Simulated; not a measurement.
# InP: the cost of one run

Computed with an electronic-structure code (DFT PBE+D3(BJ), scalar-relativistic, plane waves, PAW, unless a step's input says otherwise).

8 further runs of the same task are left out: 8 set aside as unsound or not needed.

## (1) The structure to begin with

Symmetry: P3m1, No. 156, trigonal system. Conventional cell: a = 4.202 Å, b = 4.202 Å, c = 28.000 Å, α = 90.00°, β = 90.00°, γ = 120.00°. In (site symmetry 3m) has 3 P at 2.48 Å as nearest neighbours. Around P (site symmetry 3m) lie 3 In at 2.48 Å.

As a file:

```cif
data_structure
_symmetry_space_group_name_H-M 'P3m1'
_symmetry_Int_Tables_number 156
_cell_length_a 4.2025
_cell_length_b 4.2025
_cell_length_c 28.0000
_cell_angle_alpha 90.000
_cell_angle_beta 90.000
_cell_angle_gamma 120.000
_cell_volume 428.25
loop_
_atom_site_label
_atom_site_type_symbol
_atom_site_symmetry_multiplicity
_atom_site_Wyckoff_symbol
_atom_site_fract_x
_atom_site_fract_y
_atom_site_fract_z
_atom_site_occupancy
In1 In 1 b 0.33333 0.66667 0.50900 1
P1 P 1 c 0.66667 0.33333 0.49100 1
```

This sheet was relaxed beforehand with the same method; its gap on the mesh is 1.14 eV.

## (2) Setting up the map

Atoms count from 1 in the order of the input.

The upper layer of a bilayer is slid over the lower one; relaxed at each slide: nothing; the origin of the map has P4 above In1; the distance between the facing planes is held at 4.06 Å.

First coordinate, slide of the upper layer along the first cell vector, from P4 above In1: 9 values from 0.000 to 0.889, periodic. Second coordinate, slide of the upper layer along the second cell vector, from P4 above In1: 9 values from 0.000 to 0.889, periodic.

Nothing else is relaxed. Points are written as (first, second).

The two vectors of the plane (Å): (4.202, 0.000, 0.000); (-2.101, 3.639, 0.000).

## (3) Grid point (4/9, 2/9) of the map's two axes

The cell repeats along c, and a dipole correction in the vacuum removes the field between the copies.

Contents of input.yaml:

```yaml
crystal:
  lattice:
    - [4.2024829624, 0.0, 0.0]
    - [-2.1012414812, 3.6394570044, 0.0]
    - [0.0, 0.0, 18.5080511422]
  atoms:
    - { symbol: In, position: [0.3333333333, 0.6666666667, 0.2703702044] }
    - { symbol: P, position: [0.6666666667, 0.3333333333, 0.2431374306] }
    - { symbol: In, position: [0.4444444444, 1.2222222222, 0.5169669712] }
    - { symbol: P, position: [0.7777777778, 0.8888888889, 0.4897341974] }
basis:
  ecutwfc: 420
kpoints:
  mp_grid: { grid: [9, 9, 1] }
hamiltonian:
  xc: pbe
  dispersion: d3bj
scf:
  occupations: { method: gaussian, width: 0.05 }
output:
  forces: true
  eigenvalues: true
efield:
  axis: 3
  dipole_correction: true
  ramp_width: 0.04
```

Started as:

```
$ dft run input.yaml --threads 1 --pin off --max-ram 3072MiB --backend cpu --events-out ev --progress --plain --runs-dir out
```

What time and memory should one allow on 1 thread of Arm Neoverse N1, shared host?

About 23 s, with a peak of 0.45 GiB.
